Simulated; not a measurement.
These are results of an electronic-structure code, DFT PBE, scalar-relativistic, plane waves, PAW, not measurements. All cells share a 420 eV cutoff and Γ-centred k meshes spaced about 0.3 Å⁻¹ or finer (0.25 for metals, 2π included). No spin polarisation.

Relaxed structures of Zn5Cd2Te, with energies over the first row. Coordination counts Cd or Zn atoms around Te (for each partner element, those within 1.25 times its shortest distance or 1.15 times the sum of covalent radii, where it is the nearest in units of that sum or under 1.3; a plus sign parts groups by distance over the sum of covalent radii; the shortest distance is added where it exceeds 1.18 times the sum of covalent radii).

```json
{"#": "1", "form": "P3", "sites": "Zn 3d, 1a, 1b; Cd 1c, 1c; Te 1a", "V (Å³/atom)": "22.0", "coordination": "Te 4", "ΔE (meV/atom)": "0"}
{"#": "2", "form": "P3", "sites": "Zn 3d, 1a, 1c; Cd 1c, 1b; Te 1a", "V (Å³/atom)": "22.7", "coordination": "Te 4", "ΔE (meV/atom)": "21"}
{"#": "3", "form": "P-3m1", "sites": "Zn 2d, 1b, 2c; Cd 2d; Te 1a", "V (Å³/atom)": "20.1", "coordination": "Te 6 from 4.0 Å", "ΔE (meV/atom)": "128"}
{"#": "4", "form": "P4/mmm", "sites": "Zn 4i, 1c; Cd 1a, 1d; Te 1b", "V (Å³/atom)": "19.9", "coordination": "Te 4+8", "ΔE (meV/atom)": "141"}
```

A further structure, relaxed alike:

```cif
data_structure
_symmetry_space_group_name_H-M 'P4/mmm'
_symmetry_Int_Tables_number 123
_cell_length_a 4.4000
_cell_length_b 4.4000
_cell_length_c 8.1956
_cell_angle_alpha 90.000
_cell_angle_beta 90.000
_cell_angle_gamma 90.000
_cell_volume 158.67
loop_
_atom_site_label
_atom_site_type_symbol
_atom_site_symmetry_multiplicity
_atom_site_Wyckoff_symbol
_atom_site_fract_x
_atom_site_fract_y
_atom_site_fract_z
_atom_site_occupancy
Zn1 Zn 4 i 0.00000 0.50000 0.74447 1
Zn2 Zn 1 c 0.50000 0.50000 0.00000 1
Cd1 Cd 1 b 0.00000 0.00000 0.50000 1
Cd2 Cd 1 d 0.50000 0.50000 0.50000 1
Te1 Te 1 a 0.00000 0.00000 0.00000 1
```

Question: Where does it fall in the ranking, and at what energy?

Answer: It is the highest, 154 meV/atom above row 1, with space group P4/mmm (No. 123) and 19.8 Å³/atom. Counting Cd or Zn atoms around Te, this cell has Te 12 and row 1 has Te 4. Around Zn on a site of symmetry 2mm lie 4 Cd at 2.98 Å, 2 Te at 3.04 Å and 6 Zn at 3.04–3.11 Å; Zn on a site of symmetry 4/mmm is surrounded by 8 Zn at 3.04 Å and 4 Te at 3.11 Å; around Cd on its first site lie 8 Zn at 2.98 Å and 4 Cd at 3.11 Å; Te has 12 Zn at 3.04–3.11 Å; 1 more site not described.

For metals, differences of a few meV/atom aren't resolved. Spin–orbit coupling, which can matter for Te, is left out. With atoms moved at random, row 1 and row 2 came back. Row 3, row 4 and the further cell had no clear such test and can be saddle points.

Wall times, where recorded: PBE cell relaxation (5 runs, 8 atoms), 93 s to 9.3 min each on one thread; PBE phonon run, 20 min on 3 threads. They ran on Intel Xeon 6975P-C (Granite Rapids). Launch command of the longest: `dft run input.yaml --threads 3 --pin off --max-ram 7680MiB --backend cpu --events-out ev --progress --plain --runs-dir out`. This isn't a like-for-like benchmark. The hosts were shared, so the times are rough. The program was a development build.
